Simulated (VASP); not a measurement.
Write the native input for VASP 6.6.1 that does the following.

- Task: single point
- Functional: PBE
- Dispersion: D3(BJ)
- Potentials or basis: VASP PAW PBE potentials, release 64 (W_sv, S)
- Cutoff: 520 eV
- k mesh: 6 × 6 × 1
- Occupations: gaussian, width 0.1 eV
- Spin: no spin polarisation
- Dipole correction: yes
- Further INCAR settings: ALGO = Fast; EDIFF = 1e-07; NBANDS = 20

The structure of WS2 lies in POSCAR:

```
WS2
1.0
    3.6158755200      0.0000000000      0.0000000000
   -1.8079377600      3.1314400572      0.0000000000
    0.0000000000      0.0000000000     32.0000000000
W S
1 2
Direct
    0.0000000000      0.0000000000      0.5000000000
    0.3333333333      0.6666666667      0.5479194503
    0.6666666667      0.3333333333      0.4520805497
```

The cell was built by a generator and needn't be a form met in nature.

The input as run:

INCAR

```
SYSTEM = WS2
PREC     = Accurate       ! precision mode
ENCUT    = 520            ! plane-wave cutoff, eV
EDIFF    = 1E-7           ! SCF threshold, eV
ISMEAR   = 0              ! smearing method
SIGMA    = 0.1            ! smearing width, eV
LREAL    = .FALSE.        ! projectors in reciprocal space
LASPH    = .TRUE.         ! aspherical terms in the spheres
NELM     = 100            ! most SCF steps
ALGO     = Fast           ! electronic algorithm
ISIF     = 2              ! what is computed and relaxed
LWAVE    = .FALSE.        ! write WAVECAR
LCHARG   = .TRUE.         ! write CHGCAR
LDIPOL   = .TRUE.       
IDIPOL   = 3            
DIPOL    = 0.5 0.5 0.500
GGA      = PE             ! functional
IVDW     = 12             ! dispersion correction
LELF     = .TRUE.         ! ELF
LVHAR    = .TRUE.       
LVACPOTAV= .TRUE.       
NBANDS   = 20             ! bands
```

KPOINTS

```
Automatic mesh
0
G
  6 6 1
  0 0 0
```

Potentials or basis: VASP PAW PBE potentials, release 64 (W_sv, S).

Launch:

```sh
$ cat potpaw_PBE.64/W_sv/POTCAR potpaw_PBE.64/S/POTCAR > POTCAR
$ mpirun -np 1 vasp_std > vasp.out
```

It gave:

| Item | Value |
| --- | --- |
| Largest force | 1.866 eV/Å |
| Band gap on the k mesh | none (metal or under the smearing width) |
| Dispersion energy per atom | -0.235 eV |
| Work function of the upper face | 5.28 eV |
| Work function of the lower face | 5.28 eV |

Run time: 2 min on 1 thread of Intel(R) Xeon(R) 6975P-C (Granite Rapids) (shared host), peak memory 0.46 GiB.
